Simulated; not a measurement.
Theory: DFT PBE, scalar-relativistic, plane waves, PAW. Settings: cutoff 420 eV, Γ-centred meshes spaced at most about 0.3 Å⁻¹, and about 0.25 Å⁻¹ or finer for metals (2π included), Gaussian smearing. No spin polarisation.

Each guess is relaxed in cell and atoms at zero pressure, on a coarse mesh first where it starts far from rest and then on a converged one. The steps can't lower the symmetry of the start, but it can rise. Energies are static (0 K, no zero-point motion).

Two unrelaxed guesses for Na₂Yb₃P:

A.

```yaml
crystal:
  lattice:
    - [3.46058, 0.00000, 0.00000]
    - [0.00000, 3.46058, 0.00000]
    - [0.00000, 0.00000, 10.47736]
  atoms:
    - { symbol: Na, position: [0.50000, 0.50000, 0.32482] }
    - { symbol: Na, position: [0.50000, 0.50000, 0.67518] }
    - { symbol: Yb, position: [0.00000, 0.00000, 0.83907] }
    - { symbol: Yb, position: [0.00000, 0.00000, 0.16093] }
    - { symbol: Yb, position: [0.00000, 0.00000, 0.50000] }
    - { symbol: P, position: [0.50000, 0.50000, 0.00000] }
```

B.

```yaml
crystal:
  lattice:
    - [6.43694, 0.00000, 0.00000]
    - [-3.21847, 5.57456, 0.00000]
    - [0.00000, 0.00000, 3.53357]
  atoms:
    - { symbol: Na, position: [0.33333, 0.66667, 0.00000] }
    - { symbol: Na, position: [0.66667, 0.33333, 0.00000] }
    - { symbol: Yb, position: [0.50000, 0.00000, 0.50000] }
    - { symbol: Yb, position: [0.50000, 0.50000, 0.50000] }
    - { symbol: Yb, position: [0.00000, 0.50000, 0.50000] }
    - { symbol: P, position: [0.00000, 0.00000, 0.00000] }
```

Question: Which guess leads to the lower structure, and by how much?

Answer: A ends lower, by 0.90 eV/atom. A: P4/mmm at 20.9 Å³/atom → P4/mmm at 31.3 Å³/atom; B: P6/mmm at 21.1 Å³/atom → P6/mmm at 35.9 Å³/atom. Counting Na or Yb atoms around P (for each partner element, those within 1.25 times its shortest distance or 1.15 times the sum of covalent radii, where it is the nearest in units of that sum or under 1.3; the shortest distance is added where it is long for a bond), the end of A has P 8 and the end of B has P 6 from 3.8 Å. End of A. Conventional cell: a = 3.601 Å, c = 14.464 Å. Na is surrounded by 4 Na at 3.60 Å, 8 Yb at 3.80–3.86 Å and 1 P at 4.41 Å; Yb on a site of symmetry 4mm is surrounded by 4 P at 2.96 Å, 1 Yb at 3.00 Å, 4 Yb at 3.60 Å and 4 Na at 3.86 Å; P has 8 Yb at 2.96 Å, 4 P at 3.60 Å and 2 Na at 4.41 Å; 1 more site not described. End of B. Conventional cell: a = 6.592 Å, c = 5.729 Å. Around Na lie 6 Yb at 3.44 Å, 3 Na at 3.81 Å and 3 P at 3.81 Å; around Yb lie 4 Yb at 3.30 Å, 4 Na at 3.44 Å and 4 P at 4.37 Å; P has 6 Na at 3.81 Å and 12 Yb at 4.37 Å.

Ends held by symmetry can be saddle points. The 4f shell of Yb is treated without a Hubbard U.
